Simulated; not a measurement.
All numbers below come from DFT PBE, scalar-relativistic, plane waves, PAW. Settings: cutoff 420 eV, Γ-centred meshes spaced at most about 0.3 Å⁻¹, and about 0.25 Å⁻¹ or finer for metals (2π included), Gaussian smearing. No spin polarisation.

These are static total energies at zero pressure.

Question: Which of these relaxed structures of Sn₅As is the lowest in energy?
A.

Space group P4/mmm (No. 123). a = 3.694 Å, b = 3.694 Å, c = 11.590 Å, α = 90.00°, β = 90.00°, γ = 90.00°
```
atom  site  symmetry       x       y       z
  Sn    2h       4mm  0.5000  0.5000  0.3289
  Sn    2g       4mm  0.0000  0.0000  0.1399
  Sn    1b     4/mmm  0.0000  0.0000  0.5000
  As    1c     4/mmm  0.5000  0.5000  0.0000
```

B.

Space group P-3m1 (No. 164). a = 4.183 Å, b = 4.183 Å, c = 22.217 Å, α = 90.00°, β = 90.00°, γ = 120.00°
```json
{"atom": "Sn", "site": "2c", "symmetry": "3m.", "x": "0.0000", "y": "0.0000", "z": "0.3700"}
{"atom": "Sn", "site": "2d", "symmetry": "3m.", "x": "0.3333", "y": "0.6667", "z": "0.4582"}
{"atom": "Sn", "site": "2d", "symmetry": "3m.", "x": "0.6667", "y": "0.3333", "z": "0.2852"}
{"atom": "Sn", "site": "2c", "symmetry": "3m.", "x": "0.0000", "y": "0.0000", "z": "0.1047"}
{"atom": "Sn", "site": "2d", "symmetry": "3m.", "x": "0.3333", "y": "0.6667", "z": "0.1998"}
{"atom": "As", "site": "2d", "symmetry": "3m.", "x": "0.6667", "y": "0.3333", "z": "0.0428"}
```

Answer: B. The other, A, lies 13 meV/atom higher. Counting Sn atoms around As (those within 1.25 times the shortest such distance or 1.15 times the sum of covalent radii; a plus sign parts nearer from farther groups; the shortest distance is added where it is long for a bond): B has As 3; A has As 8+2 from 3.1 Å. Both come from invented guesses. The lowest form computed isn't among them: it has Sn and As ordered on diamond sites, space group P3m1 (No. 156), 35.4 Å³/atom and lies 47 meV/atom below the best shown. Even the lowest of the cells shown lies +0.07 eV/atom against the elements.

For metals, differences of a few meV/atom aren't resolved. Cells relaxed within their symmetry can be saddle points. Some structure types and database cells were kept out of the candidates from the start, so a known form may be missing.
